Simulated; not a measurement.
## FeP₂, all-electron reference calculation

Cell: model FeP₂ in a small cell holding one bonded unit, strained and with atoms displaced.

Theory: development build, DFT, PBE, all-electron full-potential LAPW, scalar-relativistic valence, Dirac core shells, point nucleus. Coarse mesh: 2×2×2 (shift 0.5, 0.5, 0.5 mesh steps), σ = 0.15 eV (Fermi–Dirac). In metals such a mesh can move stress, forces and moments by their own size. No spin polarisation. So it leaves out the moments that atoms of Fe often carry.

```
Fe P
1.0
     4.26227   -0.02661    0.13863
    -0.02661    4.64216    0.04172
     0.13863    0.04172    4.26118
Fe P
1 2
Cartesian
  1.9112 1.9065 2.1748
  0.7183 3.4087 2.8614
  0.7341 1.0232 0.6952
```

Q: Give the forces on the atoms and the pressure.

A: 
Forces (eV/Å): Fe1 (0.408, -0.382, 0.441); P2 (-0.247, 0.316, -0.274); P3 (-0.161, 0.066, -0.167).

Stress tensor (GPa, compression positive):
```
 -4.70  -1.09   0.91
 -1.09  -8.46   1.00
  0.91   1.00 -10.61
```

```json
{
  "Pressure": "-7.92 GPa",
  "Largest force": "0.712 eV/Å"
}
```

## Single point on FeP₂

This is artificial FeP₂ in a small cell holding one bonded unit, strained and with atoms displaced.

Method as above, mesh 2×2×2 with shift 0.5, 0.5, 0.5. No spin polarisation. So it leaves out the moments that atoms of Fe often carry.

```
Fe P
1.0
    -0.13426    3.33359    3.24162
     3.04449   -0.07646    3.18382
     3.11383    3.34513   -0.14581
Fe P
1 2
Direct
  0.87171 0.28690 0.31476
  0.22929 0.01956 0.58127
  0.58676 0.45403 0.00706
```

Q: Give the forces on the atoms and the pressure.

A: 
Forces in eV/Å:
```
Fe1   1.331  0.401 -0.046
P2    0.109  1.418  0.984
P3   -1.439 -1.820 -0.939
```

Stress tensor (GPa, compression positive):
```
-13.35  -0.66   2.68
 -0.66  -5.02   0.73
  2.68   0.73 -15.13
```

| Property | Result |
| --- | --- |
| Pressure | -11.17 GPa |
| Largest force | 2.503 eV/Å |

**All-electron DFT: FeP2**

This is generated FeP2 built from a small cell holding one bonded unit and then distorted.

Same method, mesh 2×2×2 with shift 0.5, 0.5, 0.5. No spin polarisation. So it leaves out the moments that atoms of Fe often carry.

Lattice vectors (Å):
```
 5.2271  0.0001 -0.1650
 0.0001  4.8809 -0.0692
-0.1650 -0.0692  5.0583
```

```
atom       x       y  z (fractional)
 Fe1  0.6082  0.6840          0.6650
  P2  0.4671  0.3768          0.8260
  P3  0.7883  0.8221          0.3898
```

```json
{"atom": "Fe1", "Fx (eV/Å)": "-1.231", "Fy (eV/Å)": "4.158", "Fz (eV/Å)": "3.590"}
{"atom": "P2", "Fx (eV/Å)": "-0.596", "Fy (eV/Å)": "-4.333", "Fz (eV/Å)": "0.320"}
{"atom": "P3", "Fx (eV/Å)": "1.827", "Fy (eV/Å)": "0.175", "Fz (eV/Å)": "-3.910"}
```

Stress xx yy zz yz xz xy in GPa, positive in compression: 1.88 2.78 3.55 -5.71 -5.11 4.48.

| Property | Result |
| --- | --- |
| Pressure | 2.73 GPa |
| Largest force | 5.630 eV/Å |
